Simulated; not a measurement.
# YS (CsCl type): a single-point run

Aim: a sound single-point run of YS (CsCl type). The structure is shown as the input types it.

Method: DFT r2SCAN, scalar-relativistic, plane waves, PAW.

1 further run of the same task is left out (it didn't finish).

## Step 1: Starting point

Symmetry: Pm-3m, No. 221, cubic system. Conventional cell: a = 1.802 Å, b = 1.802 Å, c = 1.802 Å, α = 90.00°, β = 90.00°, γ = 90.00°. Y (site symmetry m-3m) has 8 S at 1.56 Å as nearest neighbours. S (site symmetry m-3m) has 8 Y at 1.56 Å as nearest neighbours.

Structure file:

```xyz
2
Lattice="1.8020 0.0000 0.0000 0.0000 1.8020 0.0000 0.0000 0.0000 1.8020" Properties=species:S:1:pos:R:3 pbc="T T T"
Y     0.0000    0.0000    0.0000
S     0.9010    0.9010    0.9010
```

## Step 2: Running it

The input, input.yaml:

```yaml
crystal:
  lattice:
    - [1.80201077, 0.0, 0.0]
    - [0.0, 1.80201077, 0.0]
    - [0.0, 0.0, 1.80201077]
  atoms:
    - { symbol: "Y", position: [0.0, 0.0, 0.0] }
    - { symbol: S, position: [0.5, 0.5, 0.5] }
basis:
  ecutwfc: 500
  ecutrho_ratio: 4
kpoints:
  mp_grid: { grid: [10, 10, 10] }
hamiltonian:
  xc: r2scan
scf:
  occupations: { method: gaussian, width: 0.05 }
  max_iter: 50
output:
  forces: true
  stress: true
```

On the command line:

```
dft run input.yaml --threads 2 --pin off --max-ram 2662MiB --backend cpu --events-out ev --progress --plain --runs-dir out
```

**Question.** How will this run end, and is anything wrong with its input?

The program finished normally. It gives a pressure of 6982 GPa, which is large; a structure far from rest gives such values too, whatever the setting.

Lengths in ångström are taken as bohr, or scaled as if they were, so every distance is 0.53 of its value. The shortest distance in the input is 1.56 Å, between atoms 1 (Y) and 2 (S).

What to do: remove the wrong conversion.

Cost: of two timed runs behind this (inputs of 2 atoms), the shorter took 0.83 s of wall time and the longer 2.2 s, on 2 threads of Arm Neoverse V2. Of these: r2SCAN single point, 2.2 s. The hosts were shared with other jobs. The program was a development build.
